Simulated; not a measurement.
**Calculated 2H nuclear quadrupole resonance for Li2SnH10O8**

Cell: a measured structure from the Crystallography Open Database (COD), its atoms then relaxed with PBE in this cell.

Space group P2_1/c (No. 14); a = 6.1028, b = 10.4708, c = 6.0003 Å, β = 118.25°.

| site | Wyckoff | site symmetry | x | y | z |
| --- | --- | --- | --- | --- | --- |
| Li | 4e | 1 | 0.8261 | 0.5649 | 0.1563 |
| Sn | 2b | -1 | 0.5000 | 0.5000 | 0.5000 |
| H7 | 4e | 1 | 0.4307 | 0.6233 | 0.1096 |
| H11 | 4e | 1 | 0.3469 | 0.2914 | 0.2124 |
| H15 | 4e | 1 | 0.1975 | 0.6960 | 0.3698 |
| H19 | 4e | 1 | 0.8565 | 0.3746 | 0.3490 |
| H23 | 4e | 1 | 0.0222 | 0.3681 | 0.1953 |
| O27 | 4e | 1 | 0.5874 | 0.6168 | 0.2708 |
| O31 | 4e | 1 | 0.2838 | 0.3803 | 0.1905 |
| O35 | 4e | 1 | 0.1731 | 0.6056 | 0.3997 |
| O39 | 4e | 1 | 0.8479 | 0.3697 | 0.1764 |

One atom of each set is listed.

Level of theory: DFT, PBE, plane waves and PAW, scalar-relativistic, 420 eV cutoff, Γ-centred 4×2×4 k-points, fixed occupations.

2H: I = 1, Q = 2.858 mb (year-2017 value). Static lattice, zero field.

(1) Predict the zero-field 2H lines of each site.

## Answers

(1) For I = 1 the lines are ν± = (3/4)|C_Q|(1 ± η/3) and ν₀ = |C_Q|η/2.

```csv
site,atoms,V_zz (10²¹ V/m²),C_Q (MHz),η,line frequencies (MHz)
H7,4,3.30,0.228,0.08,"0.00858, 0.167, 0.176"
H11,4,3.29,0.227,0.05,"0.00599, 0.167, 0.173"
H15,4,3.40,0.235,0.05,"0.00613, 0.173, 0.179"
H19,4,2.43,0.168,0.08,"0.00644, 0.123, 0.129"
H23,4,2.37,0.164,0.08,"0.00694, 0.119, 0.126"
```

At H7, H11, H15, H19 and H23 V_zz points along its bond to O (within 2°) in each case.

The lattice is static: at room temperature water may turn and average the couplings of its hydrogen.

The run behind this (42 atoms in its input) needed 3.4 min of wall time on 4 threads of Intel Xeon 6975P-C (Granite Rapids). Launch command: `dft run input.yaml --threads 4 --pin off --max-ram 8192MiB --backend cpu --events-out ev --progress --plain --runs-dir out`. The host was shared with other jobs. The program was a development build.
